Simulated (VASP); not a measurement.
# Settings for BaZrO₃: relaxation of the cell

BaZrO₃, P1 (no. 1), 5 atoms in the cell. PBE, relaxation of the cell; PAW potentials Ba_sv, Zr_sv, O (PBE set). VASP 6.6.1.

Wanted: cell lengths a, b, c within 0.2 %; volume within 0.4 %.

Cell lengths a, b, c: deviations are given in % of the longest one.

The series start from Relaxations run in a row: 2; Cutoff ENCUT (eV): 550; Force threshold EDIFFG (eV/Å): -0.01; Relaxation method: conjugate gradient, POTIM 0.5; Precision mode: Accurate. Each series keeps the choices made before it, and each single choice may use up half of a tolerance. Times cover all steps of a run.

## Relaxations run in a row

| Relaxations run in a row | Cell lengths a, b, c, largest deviation against the largest value | Volume (Å³/atom) | Time (s) |
|---|---|---|---|
| 1 | 0 % | 15.2 | 198 |
| 2 | 0 % | 15.2 | 229 |
| 3 (reference) | 0 % | 15.2 | 216 |

Chosen: 1, the loosest value from which every tighter one stays within half of the tolerance.

## Cutoff ENCUT (eV)

| Cutoff ENCUT (eV) | Cell lengths a, b, c, largest deviation against the largest value | Volume (Å³/atom) | Time (s) |
|---|---|---|---|
| 350 | 1.6 % | 14.5 | 118 |
| 400 | 0.58 % | 14.95 | 101 |
| 450 | 0.12 % | 15.15 | 134 |
| 500 | 0.011 % | 15.2 | 151 |
| 550 | 0.009 % | 15.2 | 198 |
| 600 | 0.021 % | 15.19 | 201 |
| 700 | 0.039 % | 15.19 | 342 |
| 800 (reference) | 0 % | 15.2 | 334 |

Chosen: 500.

## Force threshold EDIFFG (eV/Å)

| Force threshold EDIFFG (eV/Å) | Cell lengths a, b, c, largest deviation against the largest value | Volume (Å³/atom) | Time (s) |
|---|---|---|---|
| -0.05 | 0.062 % | 15.22 | 99 |
| -0.02 | 0.031 % | 15.21 | 145 |
| -0.01 | 0.011 % | 15.2 | 151 |
| -0.005 | 0.0017 % | 15.2 | 166 |
| -0.002 (reference) | 0 % | 15.2 | 204 |

Chosen: -0.05.

## Relaxation method

| Relaxation method | Cell lengths a, b, c, largest deviation against the largest value | Volume (Å³/atom) | Time (s) |
|---|---|---|---|
| conjugate gradient, POTIM 0.5 | 0 % | 15.22 | 99 |
| conjugate gradient, POTIM 0.2 | 0.058 % | 15.23 | 86 |
| conjugate gradient, POTIM 1.0 | 0.062 % | 15.23 | 94 |
| quasi-Newton, POTIM 0.5 | 0.044 % | 15.21 | 63 |
| quasi-Newton, POTIM 0.5, at least 5 electronic steps | 0.044 % | 15.21 | 63 |
| velocity quench, POTIM 0.1 | 0.17 % | 15.15 | 88 |

Chosen: quasi-Newton, POTIM 0.5, the fastest of those that stay within half of the tolerance.

## Precision mode

| Precision mode | Cell lengths a, b, c, largest deviation against the largest value | Volume (Å³/atom) | Time (s) |
|---|---|---|---|
| Accurate | 0 % | 15.21 | 63 |
| Normal | 0.00071 % | 15.21 | 41 |
| High | 0.00024 % | 15.21 | 60 |

Chosen: Normal.

## All choices together

| Input | Cell lengths a, b, c, largest deviation against the largest value | Volume (Å³/atom) |
|---|---|---|
| EDIFF and PREC left to the program (naive) | 0.01 % | 15.2 |
| chosen settings | 0.029 % | 15.21 |
| reference settings throughout | 0 % | 15.2 |

The tolerance is met.

Values of the reference run: Cell lengths a, b, c: 4.236, 4.236, 4.236 Å.

## The input

INCAR.step1:
```
SYSTEM = BaZrO3
ALGO     = Normal         ! electronic algorithm
EDIFF    = 1E-7           ! SCF threshold, eV
EDIFFG   = -0.05          ! ionic threshold
ENCUT    = 500            ! plane-wave cutoff, eV
IBRION   = 1              ! ionic algorithm
ISIF     = 3              ! what is computed and relaxed
ISMEAR   = 0              ! smearing method
ISYM     = 0            
KPAR     = 8            
LASPH    = .TRUE.         ! aspherical terms in the spheres
LCHARG   = .FALSE.        ! write CHGCAR
LREAL    = .FALSE.        ! projectors in reciprocal space
LWAVE    = .FALSE.        ! write WAVECAR
NELM     = 100            ! most SCF steps
NSW      = 80             ! ionic steps
POTIM    = 0.5            ! step
PREC     = Normal         ! precision mode
SIGMA    = 0.05           ! smearing width, eV
```

INCAR.step2, as INCAR.step1 but for:
```
- EDIFFG = -0.05
- IBRION = 1
- ISIF = 3
- NSW = 80
- POTIM = 0.5
+ ISIF = 2
+ NSW = 0
```

KPOINTS:
```
k-points
0
Gamma
  5 5 5
```

POSCAR.step1:
```
BaZrO3
1.0
    4.2912660000     -0.0123470000     -0.0052950000
   -0.0123470000      4.3199730000      0.0263460000
   -0.0052950000      0.0263460000      4.2922400000
Ba Zr O
1 1 3
Direct
    0.0060580000      0.0031980000      0.0007380000
    0.4924310000      0.5038900000      0.5016960000
    0.4987640000      0.5012100000      0.0010200000
    0.5056330000     -0.0033580000      0.5025250000
   -0.0028850000      0.4950610000      0.4940220000
```

POSCAR.step2:
```
BaZrO3
1.0
    4.2359323635      0.0001114106     -0.0001825236
    0.0001108123      4.2369951688      0.0002413638
   -0.0001828244      0.0002429639      4.2367083099
Ba Zr O
1 1 3
Direct
    0.0012205225      0.0029406519      0.0011535806
    0.4991165852      0.5015423874      0.5006955044
    0.4977534324      0.5001266042     -0.0002043533
    0.5022164794      0.9993250247      0.5019651302
    0.9996939806      0.4960663318      0.4963911381
```

Commands (each step's output is kept before the next begins):
```
cat potpaw_PBE.64/Ba_sv/POTCAR potpaw_PBE.64/Zr_sv/POTCAR potpaw_PBE.64/O/POTCAR > POTCAR
cp INCAR.step1 INCAR
cp POSCAR.step1 POSCAR
mpirun -np 8 vasp_std > vasp.out
cp CONTCAR POSCAR
cp INCAR.step2 INCAR
cp POSCAR.step2 POSCAR
mpirun -np 8 vasp_std > vasp.out
```

The naive input happens to agree within the tolerance here, in 184 s.

Limits: the start was distorted on purpose (volume up by 6 %, random strain, atoms moved at random), so the space group given is the start's and not the crystal's.

The chosen input took VASP 6.6.1 41 s on 8 cores (AMD EPYC 7R13 (Zen 3)), a shared host.

## An input that fails: cell relaxed at a low cutoff (with PREC = Low)

It runs to its end, but against the unchanged starting input it is off by 2.2 % in the cell lengths a, b, c, 6.5 % in the volume.

Changes against the starting input:
```
(all steps)
- PREC = Accurate
- ENCUT = 550
+ PREC = Low
+ ENCUT = 350
```
